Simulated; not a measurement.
This WCl₂ structure is the end of a relaxation. The cell was found from a structure generator's guess, not taken from experiment.

Theory: DFT PBE, scalar-relativistic, plane waves, PAW. Cutoff 420 eV, Γ-centred mesh, Gaussian smearing, no spin polarisation.

```xyz
3
Lattice="1.5543 0.8974 7.7183 -1.5543 0.8974 7.7183 0.0000 -1.7947 7.7183" Properties=species:S:1:pos:R:3 pbc="T T T"
W     0.0000    0.0000    0.0000
Cl    0.0000    0.0000   17.1861
Cl    0.0000    0.0000    5.9690
```

The zero of energy is the elements' standard structures at the same level (Cl₂ as a molecule); no fitted shifts are applied.

Q: What space group does it have?

A: R-3m (No. 166). Conventional cell: a = 3.109 Å, c = 23.155 Å. Around W lie 6 Cl at 2.51 Å and 6 W at 3.11 Å; Cl is surrounded by 3 W at 2.51 Å and 6 Cl at 3.11 Å.

Q: What is its formation energy per atom?

A: −0.19 eV/atom.

Q: Is it a metal?

A: Yes, bands cross the Fermi level on the 12×12×12 mesh.

Q: From what recipe could a structure generator have reached it?

A: One such recipe: species swapped into a database cell of MoS2 (R-3m, No. 166). Other recipes can lead to the same cell.

The last run used a 12×12×12 mesh for its 3-atom cell and Gaussian smearing of 0.10 eV. No dispersion correction is applied, so the spacing and binding between layers, chains or molecules are poorly described. These runs have no spin–orbit coupling, which can matter for W. Symmetry constrained the relaxation, so the result can be a saddle point. Another cell of the same search, in P-1, lies 146 meV/atom lower, so this cell isn't the stable form at this level.

Wall times, where recorded: PBE single point (3 atoms), 14 s on one thread; PBE cell relaxation (3 runs, 3 to 12 atoms), 52 s to 5.3 min each on 1 to 4 threads. They ran on AMD EPYC (Zen 3). Launch command of the longest: `dft run input.yaml --threads 4 --pin off --max-ram 10240MiB --backend cpu --events-out ev --progress --plain --runs-dir out`. The times give a sense of scale, and aren't a controlled comparison. The hosts were shared, and the program was a development build.
